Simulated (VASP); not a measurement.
# Si2Ni in VASP: a series of runs

Aim: see how the results for Si2Ni move with the level of theory and the settings. Levels: PBE, PBE+D3(BJ). Tasks: work function.

All numbers are computed with VASP 6.6.1; they aren't measurements. Logs are shortened: lines on timing, memory, paths and dates and some standing lists are left out, and cuts for length are marked.

### Step 1. Starting point

The cell holds a slab with vacuum, 6 atoms: a = 3.867 Å, b = 3.867 Å, c = 30.625 Å, α = 90.00°, β = 90.00°, γ = 120.00°.

The cell was built by a generator and needn't be a form met in nature.

### Step 2. Work function, PBE

Input file INCAR:

```
PREC = Accurate
ENCUT = 520
EDIFF = 1E-6
ISMEAR = 1
SIGMA = 0.1
LREAL = False
LASPH = True
NELM = 150
ALGO = Normal
ISIF = 2
LWAVE = False
LCHARG = True
LDIPOL = True
IDIPOL = 3
DIPOL = 0.5 0.5 0.500
GGA = PE
LVHAR = True
LVACPOTAV = True
KPAR = 2
```

Input file KPOINTS:

```
regular mesh
0
Gamma
  10 10 1
```

Input file POSCAR:

```
Si2Ni                                   
1.0
    3.8668983000      0.0000000000      0.0000000000
   -1.9334491000      3.3488322000      0.0000000000
    0.0000000000      0.0000000000     30.6252887400
  Si              Ni            
     4     2
Direct
     0.6666669999999968    0.3333330000000032    0.4280994112633844
     0.0000000000000000    0.0000000000000000    0.4728383888148167
     0.3333340000000007    0.6666659999999993    0.5271649111851863
     0.6666669999999968    0.3333330000000032    0.5719005887366158
     0.3333340000000007    0.6666659999999993    0.4503168218515196
     0.0000000000000000    0.0000000000000000    0.5496798781484774
```

Potentials or basis: VASP PAW PBE potentials, release 64 (Si, Ni).

Launch:

```sh
cat potpaw_PBE.64/Si/POTCAR potpaw_PBE.64/Ni/POTCAR > POTCAR
mpirun -np 2 vasp_std > vasp.out
```

OUTCAR:

```text
PREC = Accurate
   ENCUT = 520
   EDIFF = 1E-6
   ISMEAR = 1
   LREAL = False
   LASPH = True
   NELM = 150
   ISIF = 2
   GGA = PE

 ion  position               nearest neighbor table
   1  0.667  0.333  0.428-   5 2.33   5 2.33   5 2.33   2 2.62   2 2.62   2 2.62
   2  0.000  0.000  0.473-   5 2.34   5 2.34   5 2.34   6 2.35   1 2.62   1 2.62   1 2.62   3 2.78
                             3 2.78   3 2.78
   3  0.333  0.667  0.527-   6 2.34   6 2.34   6 2.34   5 2.35   4 2.62   4 2.62   4 2.62   2 2.78
                             2 2.78   2 2.78
   4  0.667  0.333  0.572-   6 2.33   6 2.33   6 2.33   3 2.62   3 2.62   3 2.62
   5  0.333  0.667  0.450-   1 2.33   1 2.33   1 2.33   2 2.34   2 2.34   2 2.34   3 2.35
   6  0.000  0.000  0.550-   4 2.33   4 2.33   4 2.33   3 2.34   3 2.34   3 2.34   2 2.35

  LATTYP: Found a hexagonal cell.
 ALAT       =     3.8668983000
 C/A-ratio  =     7.9198588543

  Lattice vectors:

 A1 = (   3.8668983000,   0.0000000000,   0.0000000000)
 A2 = (  -1.9334491000,   3.3488322000,   0.0000000000)
 A3 = (   0.0000000000,   0.0000000000,  30.6252887400)

Analysis of symmetry for initial positions (statically):
=====================================================================
 Subroutine PRICEL returns:
 Original cell was already a primitive cell.

 Routine SETGRP: Setting up the symmetry group for a
 hexagonal supercell.

 Subroutine GETGRP returns: Found 12 space group operations
 (whereof  6 operations were pure point group operations)
 out of a pool of 24 trial point group operations.

The static configuration has the point symmetry C_3v.
 The point group associated with its full space group is D_3d.

Analysis of symmetry for dynamics (positions and initial velocities):
=====================================================================
 Subroutine PRICEL returns:
 Original cell was already a primitive cell.

 Routine SETGRP: Setting up the symmetry group for a
 hexagonal supercell.

 Subroutine GETGRP returns: Found 12 space group operations
 (whereof  6 operations were pure point group operations)
 out of a pool of 24 trial point group operations.

The dynamic configuration has the point symmetry C_3v.
 The point group associated with its full space group is D_3d.

 Subroutine INISYM returns: Found 12 space group operations
 (whereof  6 operations are pure point group operations),
 and found     1 'primitive' translations

----------------------------------------------------------------------------------------

                                     Primitive cell

  volume of cell :     396.5850

  direct lattice vectors                    reciprocal lattice vectors
     3.866898300  0.000000000  0.000000000     0.258605198  0.149305775  0.000000000
    -1.933449100  3.348832200  0.000000000     0.000000000  0.298611558  0.000000000
     0.000000000  0.000000000 30.625288740     0.000000000  0.000000000  0.032652753

  length of vectors
     3.866898300  3.866898308 30.625288740     0.298611558  0.298611558  0.032652753

  position of ions in fractional coordinates (direct lattice)
     0.666667000  0.333333000  0.428099411
     0.000000000  0.000000000  0.472838389
     0.333334000  0.666666000  0.527164911
     0.666667000  0.333333000  0.571900589
     0.333334000  0.666666000  0.450316822
     0.000000000  0.000000000  0.549679878

  ion indices of the primitive-cell ions
   primitive index   ion index
                 1           1
                 2           2
                 3           3
                 4           4
                 5           5
                 6           6

----------------------------------------------------------------------------------------

 KPOINTS: regular mesh

Automatic generation of k-mesh.
 Grid dimensions read from file:
 generate k-points for:   10   10    1

 Generating k-lattice:

  Cartesian coordinates                     Fractional coordinates (reciprocal lattice)
     0.025860520  0.014930578  0.000000000     0.100000000 -0.000000000  0.000000000
     0.000000000  0.029861156  0.000000000     0.000000000  0.100000000  0.000000000
     0.000000000  0.000000000  0.032652753     0.000000000  0.000000000  1.000000000

  Length of vectors
     0.029861156  0.029861156  0.032652753

  Shift w.r.t. Gamma in fractional coordinates (k-lattice)
     0.000000000  0.000000000  0.000000000

 Subroutine IBZKPT returns following result:
 ===========================================

 Found     14 irreducible k-points:

 Following reciprocal coordinates:
            Coordinates               Weight
  0.000000  0.000000  0.000000      1.000000
  0.100000 -0.000000  0.000000      6.000000
  0.200000 -0.000000  0.000000      6.000000
  0.300000  0.000000  0.000000      6.000000
  0.400000  0.000000  0.000000      6.000000
  0.500000  0.000000  0.000000      3.000000
  0.100000  0.100000  0.000000      6.000000
  0.200000  0.100000  0.000000     12.000000
  0.300000  0.100000  0.000000     12.000000
  0.400000  0.100000  0.000000     12.000000
  0.200000  0.200000  0.000000      6.000000
  0.300000  0.200000  0.000000     12.000000
  0.400000  0.200000  0.000000      6.000000
  0.300000  0.300000  0.000000      6.000000
   k-points           NKPTS =     14   k-points in BZ     NKDIM =     14   number of bands    NBANDS=     22
   number of dos      NEDOS =    301   number of ions     NIONS =      6
   total plane-waves  NPLWV = 216000
   dimension x,y,z NGX =    30 NGY =   30 NGZ =  240
   dimension x,y,z NGXF=    60 NGYF=   60 NGZF=  480
   ions per type =               4   2
   NGX,Y,Z   is equivalent  to a cutoff of  12.90, 12.90, 13.03 a.u.
   NGXF,Y,Z  is equivalent  to a cutoff of  25.80, 25.80, 26.06 a.u.
 SYSTEM =  unknown system
   PREC   = accura    normal or accurate (medium, high low for compatibility)
   ISTART =      0    job   : 0-new  1-cont  2-samecut
   ICHARG =      2    charge: 1-file 2-atom 10-const
   ISPIN  =      1    spin polarized calculation?
   LNONCOLLINEAR =      F non collinear calculations
   LSORBIT =      F    spin-orbit coupling
   LASPH  =      T    aspherical Exc in radial PAW
   ENCUT  =  520.0 eV  38.22 Ry    6.18 a.u.   7.19  7.19 56.94*2*pi/ulx,y,z
   NELM   =    150;   NELMIN=  2; NELMDL= -5     # of ELM steps
   EDIFF  = 0.1E-05   stopping-criterion for ELM
   LREAL  =      F    real-space projection
   EDIFFG = 0.1E-04   stopping-criterion for IOM
   NSW    =      0    number of steps for IOM
   IBRION =     -1    ionic relax: 0-MD 1-quasi-New 2-CG
   NFREE  =      0    steps in history (QN), initial steepest desc. (CG)
   ISIF   =      2    stress and relaxation
   ISYM   =      2    0-nonsym 1-usesym 2-fastsym
   POTIM  = 0.5000    time-step for ionic-motion
   TEBEG  =    0.0;   TEEND  =   0.0 temperature during run
   PSTRESS=    0.0 pullay stress
   NELECT =      36.0000    total number of electrons
   NUPDOWN=      -1.0000    fix difference up-down
   EMIN   =  10.00;   EMAX   =-10.00  energy-range for DOS
   EFERMI =   0.00;   METHOD = LEGACY
   ISMEAR =     1;   SIGMA  =   0.10  broadening in eV -4-tet -1-fermi 0-gaus
   EFERMI_NEDOS =   21; number of points for ismear=-14 and -15
   IALGO  =     38    algorithm
   IMIX   =      4    mixing-type and parameters
     AMIX     =   0.40;   BMIX     =  1.00
     AMIX_MAG =   1.60;   BMIX_MAG =  1.00
  volume/ion in A,a.u.               =      66.10       446.05
  Fermi-wavevector in a.u.,A,eV,Ry     =   0.735750  1.390366  7.365214  0.541328
  Thomas-Fermi vector in A             =   1.829022
   LORBIT       =      0    0 simple, 1 ext, 2 COOP (PROOUT), +10 PAW based schemes
   GGA     = PE    functional components
   LHFCALC =     F    Hartree Fock is set to
   AEXX    =    0.0000 exact exchange contribution
   IVDW    =     0    specifies the selected vdW correction
   LEPSILON=     F    determine dielectric tensor
   LRPA    =     F    only Hartree local field effects (RPA)
 non-spin polarized calculation
 Methfessel and Paxton  Order N= 1 SIGMA  =   0.10
  energy-cutoff  :      520.00
  volume of cell :      396.59
 maximum number of plane-waves:     10729
 NGX is ok and might be reduce to    30
   NGX = 15   NGY = 15   NGZ =113

 dipolmoment           0.000000      0.000000      0.000004 electrons x Angstroem

 number of electron      36.0000009 magnetization

 dipolmoment           0.000000      0.000000     -0.000035 electrons x Angstroem

 Free energy of the ion-electron system (eV)
  ---------------------------------------------------
  ext. energy  EPLUGINS =         0.00000000
  ---------------------------------------------------
  free energy    TOTEN  =       -33.05282763 eV

  energy without entropy =      -33.04807606  energy(sigma->0) =      -33.05124377

 E-fermi :  -1.6075     XC(G=0):  -2.9274

 val. band max:       -1.6245960138   @ k =   0.2000  -0.0000   0.0000
 cond. band min:      -1.5742832979   @ k =   0.4000   0.1000   0.0000
 fundamental gap:      0.0503127159
 Fermi energy:        -1.6074571988

 k-point     1 :       0.0000    0.0000    0.0000
  band No.  band energies     occupation
      1     -14.4734      2.00000
      2     -12.6644      2.00000
      3      -8.9095      2.00000
      4      -6.3143      2.00000
      5      -6.3143      2.00000
      6      -6.1368      2.00000
[... 14 lines left out ...]
     21       0.1852     -0.00000
     22       0.6821      0.00000

 k-point     2 :       0.1000   -0.0000    0.0000
  band No.  band energies     occupation
      1     -14.3454      2.00000
      2     -12.5380      2.00000
      3      -8.8563      2.00000
      4      -6.7086      2.00000
      5      -6.2999      2.00000
      6      -6.2720      2.00000
[... 14 lines left out ...]
     21       0.2213     -0.00000
     22       0.6727      0.00000

 k-point     3 :       0.2000   -0.0000    0.0000
  band No.  band energies     occupation
      1     -13.9644      2.00000
      2     -12.1646      2.00000
      3      -8.7614      2.00000
      4      -7.4789      2.00000
      5      -6.6419      2.00000
      6      -6.2371      2.00000
[... 14 lines left out ...]
     21       0.4540      0.00000
     22       1.5490      0.00000

 k-point     4 :       0.3000    0.0000    0.0000
  band No.  band energies     occupation
      1     -13.3407      2.00000
      2     -11.5678      2.00000
      3      -9.0775      2.00000
      4      -8.1747      2.00000
      5      -7.0984      2.00000
      6      -6.1316      2.00000
[... 14 lines left out ...]
     21       0.2954     -0.00000
     22       1.2784      0.00000

 k-point     5 :       0.4000    0.0000    0.0000
  band No.  band energies     occupation
      1     -12.4989      2.00000
      2     -10.8673      2.00000
      3     -10.0648      2.00000
      4      -8.7102      2.00000
      5      -7.3114      2.00000
      6      -6.1169      2.00000
[... 167 lines left out ...]
 k-point    12 :       0.3000    0.2000    0.0000
  band No.  band energies     occupation
      1     -12.1466      2.00000
      2     -10.5865      2.00000
      3      -9.7920      2.00000
      4      -9.1706      2.00000
      5      -7.3812      2.00000
      6      -6.7087      2.00000
[... 14 lines left out ...]
     21       0.7592      0.00000
     22       1.4509      0.00000

 k-point    13 :       0.4000    0.2000    0.0000
  band No.  band energies     occupation
      1     -11.3134      2.00000
      2     -10.9625      2.00000
      3      -9.7577      2.00000
      4      -9.5071      2.00000
      5      -7.7642      2.00000
      6      -6.4674      2.00000
[... 14 lines left out ...]
     21       0.5126      0.00000
     22       1.5922      0.00000

 k-point    14 :       0.3000    0.3000    0.0000
  band No.  band energies     occupation
      1     -11.2732      2.00000
      2     -10.4467      2.00000
      3     -10.0178      2.00000
      4      -9.6246      2.00000
      5      -7.6418      2.00000
      6      -7.1143      2.00000
[... 14 lines left out ...]
     21       1.1878      0.00000
     22       1.8141      0.00000

------------------------ aborting loop because EDIFF is reached ----------------------------------------

  FORCE on cell =-STRESS in cart. coord.  units (eV):
  Direction    XX          YY          ZZ          XY          YZ          ZX
  --------------------------------------------------------------------------------------
  -------------------------------------------------------------------------------------
  Total       -1.9659995     -1.9659995     -0.0062627     -0.0000000      0.0000000     -0.0000000
  in kB       -7.9425079     -7.9425081     -0.0253008     -0.0000001      0.0000000     -0.0000000
  external PRESSURE =      -5.3034390 kB  Pullay stress =       0.0000000 kB

 VOLUME and BASIS-vectors are now :
 -----------------------------------------------------------------------------
  energy-cutoff  :      520.00
  volume of cell :      396.59
      direct lattice vectors                 reciprocal lattice vectors
     3.866898300  0.000000000  0.000000000     0.258605198  0.149305775  0.000000000
    -1.933449100  3.348832200  0.000000000     0.000000000  0.298611558  0.000000000
     0.000000000  0.000000000 30.625288740     0.000000000  0.000000000  0.032652753

 POSITION                                       TOTAL-FORCE (eV/Angst)
 -----------------------------------------------------------------------------------
      1.93345      1.11628     13.11067         0.000000     -0.000000      0.013646
      0.00000      0.00000     14.48081        -0.000000      0.000000     -0.019302
      0.00000      2.23255     16.14458         0.000000     -0.000000      0.019302
      1.93345      1.11628     17.51462        -0.000000      0.000000     -0.013646
      0.00000      2.23255     13.79108        -0.000000     -0.000000     -0.012421
      0.00000      0.00000     16.83410         0.000000      0.000000      0.012421
 -----------------------------------------------------------------------------------
    total drift:                               -0.000143      0.000083      0.010237

  FREE ENERGIE OF THE ION-ELECTRON SYSTEM (eV)
  ---------------------------------------------------
  free  energy   TOTEN  =       -33.0528276333 eV

  energy  without entropy=      -33.0480760557  energy(sigma->0) =      -33.05124377

 vacuum level on the upper side and lower side of the slab         2.932         2.932
```

Wall time 2.1 min (2 MPI ranks of Intel Xeon 6975P-C (Granite Rapids), shared host); peak memory 0.52 GiB.

Results:

```yaml
Free_energy: -33.0528 eV
Largest_force: 0.019 eV/Å
Band_gap_on_the_k_mesh: none (metal or under the smearing width)
Work_function_of_the_upper_face: 4.54 eV
Work_function_of_the_lower_face: 4.54 eV
```

Forces on the atoms (eV/Å):
```
Si   0.000  0.000  0.014
Si   0.000  0.000 -0.019
Si   0.000  0.000  0.019
Si   0.000  0.000 -0.014
Ni   0.000  0.000 -0.012
Ni   0.000  0.000  0.012
```

### Step 3. Work function, PBE+D3(BJ)

INCAR, as its differences from that of step 2:

```diff
@@ -16,2 +16,3 @@
 GGA = PE
+IVDW = 12
 LVHAR = True
```

KPOINTS is that of step 2.

POSCAR is that of step 2.

Potentials or basis: VASP PAW PBE potentials, release 64 (Si, Ni).

Launch:

```sh
cat potpaw_PBE.64/Si/POTCAR potpaw_PBE.64/Ni/POTCAR > POTCAR
mpirun -np 2 vasp_std > vasp.out
```

OUTCAR:

```text
PREC = Accurate
   ENCUT = 520
   EDIFF = 1E-6
   ISMEAR = 1
   LREAL = False
   LASPH = True
   NELM = 150
   ISIF = 2
   GGA = PE
   IVDW = 12
 IVDW          = 12

 ion  position               nearest neighbor table
   1  0.667  0.333  0.428-   5 2.33   5 2.33   5 2.33   2 2.62   2 2.62   2 2.62
   2  0.000  0.000  0.473-   5 2.34   5 2.34   5 2.34   6 2.35   1 2.62   1 2.62   1 2.62   3 2.78
                             3 2.78   3 2.78
   3  0.333  0.667  0.527-   6 2.34   6 2.34   6 2.34   5 2.35   4 2.62   4 2.62   4 2.62   2 2.78
                             2 2.78   2 2.78
   4  0.667  0.333  0.572-   6 2.33   6 2.33   6 2.33   3 2.62   3 2.62   3 2.62
   5  0.333  0.667  0.450-   1 2.33   1 2.33   1 2.33   2 2.34   2 2.34   2 2.34   3 2.35
   6  0.000  0.000  0.550-   4 2.33   4 2.33   4 2.33   3 2.34   3 2.34   3 2.34   2 2.35

  LATTYP: Found a hexagonal cell.
 ALAT       =     3.8668983000
 C/A-ratio  =     7.9198588543

  Lattice vectors:

 A1 = (   3.8668983000,   0.0000000000,   0.0000000000)
 A2 = (  -1.9334491000,   3.3488322000,   0.0000000000)
 A3 = (   0.0000000000,   0.0000000000,  30.6252887400)

Analysis of symmetry for initial positions (statically):
=====================================================================
[... 187 lines left out ...]
      2     -12.6644      2.00000
      3      -8.9095      2.00000
      4      -6.3143      2.00000
      5      -6.3143      2.00000
      6      -6.1368      2.00000
[... 339 lines left out ...]
     21       1.1878      0.00000
     22       1.8141      0.00000

------------------------ aborting loop because EDIFF is reached ----------------------------------------

 Edisp (eV)   -1.76688

 E8    (eV) :    -0.7800

  FORCE on cell =-STRESS in cart. coord.  units (eV):
  Direction    XX          YY          ZZ          XY          YZ          ZX
  --------------------------------------------------------------------------------------
  -------------------------------------------------------------------------------------
  Total      -3.73453    -3.73453    -0.86013    -0.00000     0.00000     0.00000
  in kB     -15.08723   -15.08724    -3.47485    -0.00000     0.00000     0.00000
  external pressure =      -11.22 kB  Pullay stress =        0.00 kB

 VOLUME and BASIS-vectors are now :
 -----------------------------------------------------------------------------
  energy-cutoff  :      520.00
  volume of cell :      396.59
      direct lattice vectors                 reciprocal lattice vectors
     3.866898300  0.000000000  0.000000000     0.258605198  0.149305775  0.000000000
    -1.933449100  3.348832200  0.000000000     0.000000000  0.298611558  0.000000000
     0.000000000  0.000000000 30.625288740     0.000000000  0.000000000  0.032652753

 POSITION                                       TOTAL-FORCE (eV/Angst)
 -----------------------------------------------------------------------------------
      1.93345      1.11628     13.11067        -0.000000      0.000000      0.126079
      0.00000      0.00000     14.48081         0.000000     -0.000000      0.043990
      0.00000      2.23255     16.14458        -0.000000      0.000000     -0.043990
      1.93345      1.11628     17.51462        -0.000000     -0.000000     -0.126079
      0.00000      2.23255     13.79108         0.000000     -0.000000      0.070261
      0.00000      0.00000     16.83410        -0.000000      0.000000     -0.070261
 -----------------------------------------------------------------------------------
    total drift:                               -0.000143      0.000083      0.010237

  FREE ENERGIE OF THE ION-ELECTRON SYSTEM (eV)
  ---------------------------------------------------
  free  energy   TOTEN  =       -34.8197066601 eV

  energy  without entropy=      -34.8149550825  energy(sigma->0) =      -34.81812280

 vacuum level on the upper side and lower side of the slab         2.932         2.932
```

Wall time 1.8 min (2 MPI ranks of Intel Xeon 6975P-C (Granite Rapids), shared host); peak memory 0.53 GiB.

Results:

```
Free energy                     : -34.8197 eV
Largest force                   : 0.126 eV/Å
Band gap on the k mesh          : none (metal or under the smearing width)
Dispersion energy per atom      : -0.294 eV
Work function of the upper face : 4.54 eV
Work function of the lower face : 4.54 eV
```

Forces on the atoms (eV/Å):
```
Si   0.000  0.000  0.126
Si   0.000  0.000  0.044
Si   0.000  0.000 -0.044
Si   0.000  0.000 -0.126
Ni   0.000  0.000  0.070
Ni   0.000  0.000 -0.070
```

Levels at points of the mesh, in eV from the Fermi level:
```
           k point  band 14  band 15  band 16  band 17  band 18  band 19  band 20  band 21  band 22
(0.00, 0.00, 0.00)    -1.93    -0.05    -0.05     1.19     1.24     1.47     1.47     1.79     2.29
(0.50, 0.00, 0.00)    -2.74    -2.66    -2.02    -1.87    -1.40    -0.03     0.54     1.57     2.22
```

Spin polarisation is off, so any magnetic state and its effect on volume and gap are missing.

(Continued in part 2 of 3.)
